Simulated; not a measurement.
Level of theory: DFT PBE, scalar-relativistic, plane waves, PAW. Settings: cutoff 420 eV, Γ-centred meshes spaced at most about 0.3 Å⁻¹ (2π included), Gaussian smearing. No spin polarisation.

These are static total energies at zero pressure.

Compare these two cells of GaCuC₄N₄, each relaxed at this level.

1.

```xyz
10
Lattice="5.7514 0.0000 0.0000 0.0000 5.7514 0.0000 0.0000 0.0000 5.7514" Properties=species:S:1:pos:R:3 pbc="T T T"
Ga    2.8757    2.8757    2.8757
Cu    0.0000    0.0000    0.0000
C     1.1107    1.1107    1.1107
C     1.1107    4.6407    4.6407
C     4.6407    1.1107    4.6407
C     4.6407    4.6407    1.1107
N     1.7880    1.7880    1.7880
N     1.7880    3.9634    3.9634
N     3.9634    1.7880    3.9634
N     3.9634    3.9634    1.7880
```

2.

```xyz
10
Lattice="5.8639 0.0000 0.0000 0.0000 5.8639 0.0000 0.0000 0.0000 5.8639" Properties=species:S:1:pos:R:3 pbc="T T T"
Ga    0.0000    0.0000    0.0000
Cu    2.9320    2.9320    2.9320
C     1.1358    1.1358    1.1358
C     1.1358    4.7281    4.7281
C     4.7281    1.1358    4.7281
C     4.7281    4.7281    1.1358
N     1.8071    1.8071    1.8071
N     1.8071    4.0568    4.0568
N     4.0568    1.8071    4.0568
N     4.0568    4.0568    1.8071
```

Question: Which placement of the atoms is lower in energy, and by how much?

Answer: Cell 1 is lower, by 47 meV/atom. The two share one framework of sites and differ in which element sits where. Cell 1 has space group P-43m (No. 215), 19.0 Å³/atom and a gap of 4.02 eV on its mesh; cell 2 has space group P-43m (No. 215), 20.2 Å³/atom and a gap of 3.16 eV. The shortest distance is 1.17 Å (C–N) in cell 1 and 1.16 Å (C–N) in cell 2. The denser one is the lower, and pressure would at first widen the difference. Even the lower one lies +0.29 eV/atom against the reference forms of the elements (uncorrected), so neither is stable at this level. In cell 1, Ga is surrounded by 4 N at 1.88 Å; Cu has 4 C at 1.92 Å; around C lie 1 N at 1.17 Å and 1 Cu at 1.92 Å; N has 1 C at 1.17 Å and 1 Ga at 1.88 Å. In cell 2, Ga is surrounded by 4 C at 1.97 Å; Cu has 4 N at 1.95 Å; C has 1 N at 1.16 Å and 1 Ga at 1.97 Å; N is surrounded by 1 C at 1.16 Å and 1 Cu at 1.95 Å. Both come from invented guesses. Shaken at random and relaxed again, cell 2 came back.

Kohn–Sham gaps at this level usually fall short of measured ones. Cells without such a test can be saddle points.
